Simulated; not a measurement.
## Ca started on a Ti site in rutile TiO2, 72 atoms, charge −2

All numbers come from an electronic-structure code (PAW, plane waves, no spin–orbit coupling) at the single k point (¼, ¼, ¼) without its symmetry partners. The atoms were relaxed with PBEsol in a fixed cell; other functionals are single points on those atoms unless said otherwise. The valence top and gap of the host come from its small cell on a dense mesh, with the band extrema sought between the mesh points, lined up by the mean potential, PBEsol gap 1.87 eV, HSE06 gap 3.40 eV. The charge correction uses an assumed dielectric constant of 100.

Relaxed structure:

```xyz
72
Lattice="9.1828 0.0000 0.0000 0.0000 9.1828 0.0000 0.0000 0.0000 8.8166" Properties=species:S:1:pos:R:3 pbc="T T T"
Ti    9.1756    9.1808    0.0163
Ti    0.0076    9.1824    2.9417
Ti    0.0089    0.0150    5.8669
Ti    0.0199    4.5999    8.8126
Ti    9.1750    4.6080    2.9405
Ti    9.1783    4.5782    5.8836
Ti    4.6108    0.0107    8.8126
Ti    4.5812    0.0143    2.9391
Ti    4.5889    9.1690    5.8836
Ti    4.5646    4.5677    8.7842
Ti    4.6225    4.6263    5.9095
Ti    2.2516    2.2641    1.4951
Ti    2.2970    2.3079    4.4247
Ti    2.3071    2.2916    7.3559
Ti    2.3393    6.8808    1.4575
Ti    2.3080    6.8503    4.4233
Ti    2.2728    6.9164    7.3485
Ti    6.8826    2.3383    1.4595
Ti    6.8508    2.3067    4.4228
Ti    6.9094    2.2799    7.3490
Ti    6.8822    6.8929    1.4531
Ti    6.9258    6.9383    4.3824
Ti    6.8986    6.8832    7.3384
Ca    4.6001    4.5896    2.9385
O     1.3886    1.3877    8.7895
O     1.3631    1.3642    2.9419
O     1.3917    1.3922    5.8980
O     1.3465    6.0237    8.7974
O     1.4193    5.9736    2.9345
O     1.3467    6.0233    5.8990
O     6.0249    1.3445    8.7963
O     5.9706    1.4228    2.9344
O     6.0250    1.3442    5.8996
O     6.0105    6.0112    8.8161
O     6.1124    6.1111    2.9419
O     6.0127    6.0142    5.8700
O     3.1758    3.1771    0.0068
O     3.0786    3.0774    2.9352
O     3.1787    3.1792    5.8776
O     3.1663    7.8431    8.7945
O     3.2162    7.7703    2.9425
O     3.1661    7.8430    5.8956
O     7.8456    3.1644    8.7936
O     7.7669    3.2192    2.9425
O     7.8449    3.1647    5.8966
O     7.7977    7.7980    8.7955
O     7.8255    7.8267    2.9345
O     7.8021    7.8012    5.9044
O     0.8894    3.6909    1.4708
O     0.8924    3.6962    4.4051
O     0.9273    3.7215    7.3463
O     0.8997    8.2922    1.4596
O     0.8974    8.2903    4.4173
O     0.8969    8.2932    7.3466
O     5.5770    3.6215    1.2296
O     5.5682    3.6128    4.6473
O     5.5137    3.6760    7.3468
O     5.4935    8.2972    1.4717
O     5.4989    8.3005    4.4060
O     5.4681    8.2623    7.3470
O     3.6903    0.8902    1.4677
O     3.6950    0.8929    4.4079
O     3.7224    0.9254    7.3461
O     3.6232    5.5749    1.2362
O     3.6146    5.5662    4.6408
O     3.6769    5.5131    7.3468
O     8.2921    0.8995    1.4601
O     8.2906    0.8974    4.4166
O     8.2932    0.8965    7.3466
O     8.2968    5.4946    1.4689
O     8.2996    5.4996    4.4092
O     8.2640    5.4671    7.3473
```

Chemical potentials μ are those of reference phases of the elements at zero temperature by the same functional (the usual solids, diamond for C, grey Sn, and the molecules H2, N2, O2, F2, Cl2, Br2 and S8).

```csv
functional,E(defect) − E(host) − Σ nμ + q·E_VBM (eV),monopole (eV),alignment (eV),formation energy at E_F = VBM (eV),moment (μB),"wall time, shared host"
PBEsol,4.96,0.09,0.12,5.17,0 (no spin),38 s (relaxation)
HSE06,7.37,0.09,0.15,7.61,0 (no spin),3 min
```

HSE06 one-electron levels near the gap (the ten most localised at most), from the host's valence top, not corrected for the charge's images:

```csv
level (eV),spin,filling,atoms sharing it,element of the atom with most weight
-0.10,both,2.00,47.3,spread
3.63,both,0.00,19.2,Ti
3.63,both,0.00,19.2,Ti
```

All elements are taken at their own reference at once; growth conditions shift these energies, within the limits that competing phases set.

One k point and a cell of this size can leave errors of several tenths of an eV in such numbers.

Wall-clock times: PBEsol single point (6 runs), 0.9 to 23 s each on 7 to 8 threads, plus one NVIDIA GB300 GPU for 2 of the runs; PBEsol relaxation (72 atoms), 5.9 s on one NVIDIA GB200 GPU, with 8 threads; HSE06 single point (7 runs), 3.9 s to 15 min each on 7 to 8 threads, plus one NVIDIA GB200 or GB300 GPU for 3 of the runs. They ran on 7 to 8 threads of Arm Neoverse V2 (where recorded), plus one NVIDIA GB200 or GB300 GPU for 6 of the runs. Each time covers all that its run computed. Some machines were shared with other jobs. The program was a development build.
